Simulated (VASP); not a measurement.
## VASP 6.6.1 run: RbCl

INCAR

```
ISIF = 2
IBRION = -1
NELM = 120
LASPH = .TRUE.
ENCUT = 520
METAGGA = R2SCAN
NSW = 0
EDIFF = 1E-7
SIGMA = 0.01
LWAVE = .FALSE.
LREAL = .FALSE.
LCHARG = .FALSE.
NBANDS = 20
ALGO = Normal
PREC = Accurate
ISMEAR = 0
```

KPOINTS

```
KPOINTS created by Atomic Simulation Environment
0
Gamma
6 6 6
0 0 0
```

POSCAR

```
Rb Cl
 1.0000000000000000
     0.0000000000000000    3.1405221775999999    3.1405221775999999
     3.1405221775999999    0.0000000000000000    3.1405221775999999
     3.1405221775999999    3.1405221775999999    0.0000000000000000
 Rb  Cl
   1   1
Cartesian
  0.0000000000000000  0.0000000000000000  0.0000000000000000
  3.1405221775999999  3.1405221775999999  3.1405221775999999
```

The recommended PBE PAW datasets give the neutral cell 16 valence electrons.

Command

```
mpirun -np 1 vasp_std
```

OSZICAR

```
N       E                     dE             d eps       ncg     rms          rms(c)
DAV:   1     0.498775048478E+02    0.49878E+02   -0.67801E+03   640   0.715E+02
DAV:   2    -0.242531027031E+02   -0.74131E+02   -0.67587E+02   864   0.144E+02
DAV:   3    -0.291957044148E+02   -0.49426E+01   -0.49074E+01   840   0.340E+01
DAV:   4    -0.293253631126E+02   -0.12966E+00   -0.12954E+00   916   0.523E+00
DAV:   5    -0.293267693903E+02   -0.14063E-02   -0.14063E-02   828   0.437E-01    0.363E+00
DAV:   6    -0.243028713456E+02    0.50239E+01   -0.10338E+00  1004   0.565E+00    0.311E+00
DAV:   7    -0.242628705621E+02    0.40001E-01   -0.17882E-01   796   0.239E+00    0.152E+00
DAV:   8    -0.242704659699E+02   -0.75954E-02   -0.13671E-02   824   0.740E-01    0.715E-01
DAV:   9    -0.242751072691E+02   -0.46413E-02   -0.50189E-03   692   0.481E-01    0.140E-01
DAV:  10    -0.242753330479E+02   -0.22578E-03   -0.49195E-04   848   0.126E-01    0.714E-02
DAV:  11    -0.242755456956E+02   -0.21265E-03   -0.14394E-04   700   0.845E-02    0.168E-02
DAV:  12    -0.242755450615E+02    0.63404E-06   -0.58868E-06   720   0.159E-02    0.598E-03
DAV:  13    -0.242755452615E+02   -0.19997E-06   -0.54340E-07   800   0.522E-03    0.217E-03
DAV:  14    -0.242755452131E+02    0.48372E-07   -0.57443E-08   656   0.163E-03
   1 F= -.24275545E+02 E0= -.24275545E+02  d E =-.126342E-23
```

From OUTCAR

```
k-points           NKPTS =     16   k-points in BZ     NKDIM =     16   number of bands    NBANDS=     20

   NELECT =      16.0000    total number of electrons

   dimension x,y,z NGX =    36 NGY =   36 NGZ =   36
   dimension x,y,z NGXF=    72 NGYF=   72 NGZF=   72

  energy-cutoff  :      520.00
  volume of cell :       61.95
      direct lattice vectors                 reciprocal lattice vectors
     0.000000000  3.140522178  3.140522178    -0.159209193  0.159209193  0.159209193
     3.140522178  0.000000000  3.140522178     0.159209193 -0.159209193  0.159209193
     3.140522178  3.140522178  0.000000000     0.159209193  0.159209193 -0.159209193

 k-points in reciprocal lattice and weights: KPOINTS created by Atomic Simulation Env
   0.00000000  0.00000000  0.00000000       0.005
   0.16666667  0.00000000  0.00000000       0.037
   0.33333333  0.00000000  0.00000000       0.037
   0.50000000  0.00000000  0.00000000       0.019
   0.16666667  0.16666667  0.00000000       0.028
   0.33333333  0.16666667  0.00000000       0.111
   0.50000000  0.16666667  0.00000000       0.111
  -0.33333333  0.16666667  0.00000000       0.111
   ...

 E-fermi :  -1.6424

 k-point     1 :       0.0000    0.0000    0.0000
  band No.  band energies     occupation
      1     -26.0443      2.00000
      2     -14.4014      2.00000
      3      -9.5423      2.00000
      4      -9.5423      2.00000
      5      -9.5423      2.00000
      6      -1.7099      2.00000
      7      -1.7099      2.00000
      8      -1.7099      2.00000
      9       4.3854      0.00000
     10       6.9399      0.00000
     11       6.9399      0.00000
     12       6.9399      0.00000
     13       8.2156      0.00000
     14       8.2156      0.00000
     15      11.1296      0.00000
     16      17.2368      0.00000
     17      17.2368      0.00000
     18      17.2368      0.00000
     19      19.3476      0.00000
     20      19.3476      0.00000

 k-point     2 :       0.1667    0.0000    0.0000
  band No.  band energies     occupation
      1     -26.0357      2.00000
      2     -14.4331      2.00000
      3      -9.5451      2.00000
      4      -9.5451      2.00000
      5      -9.5220      2.00000
      6      -2.0274      2.00000
      7      -1.8378      2.00000
      8      -1.8378      2.00000
      9       5.0929      0.00000
     10       6.7348      0.00000
     11       7.3521      0.00000
     12       7.3521      0.00000
     13       8.7422      0.00000
     14       8.7422      0.00000
     15      12.4193      0.00000
     16      15.2519      0.00000
     17      15.9652      0.00000
     18      15.9652      0.00000
     19      18.1742      0.00000
     20      18.1742      0.00000

 k-point     3 :       0.3333    0.0000    0.0000
  band No.  band energies     occupation
      1     -26.0186      2.00000
      2     -14.4956      2.00000
      3      -9.5504      2.00000
      4      -9.5504      2.00000
      5      -9.4820      2.00000
      6      -2.5581      2.00000
      7      -2.0765      2.00000
      8      -2.0765      2.00000
      9       6.4521      0.00000
     10       6.8829      0.00000
     11       8.5091      0.00000
     12       8.5091      0.00000
     13      10.0590      0.00000
     14      10.0590      0.00000
     15      12.9553      0.00000
     16      13.5697      0.00000
     17      13.5697      0.00000
     18      15.4175      0.00000
     19      15.7686      0.00000
     20      15.7686      0.00000

 ...

  Total        1.4962898      1.4962898      1.4962898      0.0000000      0.0000000      0.0000000
  in kB       38.6981960     38.6981960     38.6981960      0.0000000      0.0000000      0.0000000
  external PRESSURE =      38.6981960 kB  Pullay stress =       0.0000000 kB

 POSITION                                       TOTAL-FORCE (eV/Angst)
 -----------------------------------------------------------------------------------
      0.00000      0.00000      0.00000        -0.000000     -0.000000     -0.000000
      3.14052      3.14052      3.14052         0.000000      0.000000      0.000000
 -----------------------------------------------------------------------------------
    total drift:                                0.000000      0.000000      0.000000

  FREE ENERGIE OF THE ION-ELECTRON SYSTEM (eV)
  ---------------------------------------------------
  free  energy   TOTEN  =       -24.2755452131 eV

  energy  without entropy=      -24.2755452131  energy(sigma->0) =      -24.27554521
```

It converged. Results: gap between bands v and c on the k mesh 6.10 eV; least direct gap on the k mesh 6.10 eV; pressure 3.9 GPa. Band v is the last that the valence electrons fill when counted band by band, and c is the next.

On sound settings r²SCAN gives a gap of 6.10 eV on its mesh and a pressure of 3.9 GPa for the intended cell.

The run took about 63 s on one core of a shared host (Intel Xeon Platinum 8488C) and held 0.21 GiB at most.
